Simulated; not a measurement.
Method: DFT PBE, scalar-relativistic, plane waves, PAW. Settings: cutoff 420 eV, Γ-centred meshes spaced at most about 0.3 Å⁻¹ (2π included), Gaussian smearing. No spin polarisation.

All energies are static (0 K, no zero-point motion).

Two forms of MoWS4 were relaxed alike.

A.

```
Mo W S
1.0
     3.18640    0.00000    0.00000
    -1.59320    2.75950    0.00000
     0.00000    0.00000   14.84635
Mo W S
1 1 4
Direct
  0.66667 0.33333 0.00000
  0.33333 0.66667 0.50000
  0.66667 0.33333 0.39415
  0.33333 0.66667 0.10522
  0.66667 0.33333 0.60586
  0.33333 0.66667 0.89478
```

B.

```
Mo W S
1.0
     3.18614    0.00000    0.00000
    -1.59307    2.75928    0.00000
     0.00000    0.00000   22.37235
Mo W S
1 1 4
Cartesian
  0.0000 1.8395 3.0420
  1.5931 0.9198 10.4232
  0.0000 1.8395 11.9947
  1.5931 0.9198 1.4799
  1.5931 0.9198 4.6043
  0.0000 1.8395 8.8515
```

**Question.** Which is lower in energy, and by how much?

**Answer.** They are level within the accuracy (under 1 meV/atom apart). A has space group P-6m2 (No. 187), 21.8 Å³/atom and a gap of 1.33 eV on its mesh; B has space group P3m1 (No. 156), 32.8 Å³/atom and a gap of 1.41 eV. In A, Mo is surrounded by 6 S at 2.41 Å; W has 6 S at 2.42 Å; S on its first site has 3 W at 2.42 Å; 1 more site not described. In B, Mo is surrounded by 6 S at 2.41 Å; W is surrounded by 6 S at 2.42 Å; S on its first site has 3 W at 2.42 Å; 3 more sites not described. Origin: A, invented; B, reached from a Materials Project cell. Shaken at random and relaxed again, A came back. Shaken at random and relaxed again, B came back. Checks on A: no imaginary mode on a 3×3×1 q mesh.

Weakly bound directions are ill-defined at this level, which has no dispersion term (P-6m2, P3m1), and this can change margins and order among such cells. These runs have no spin–orbit coupling, which can matter for W. Kohn–Sham gaps at this level usually fall short of measured ones.
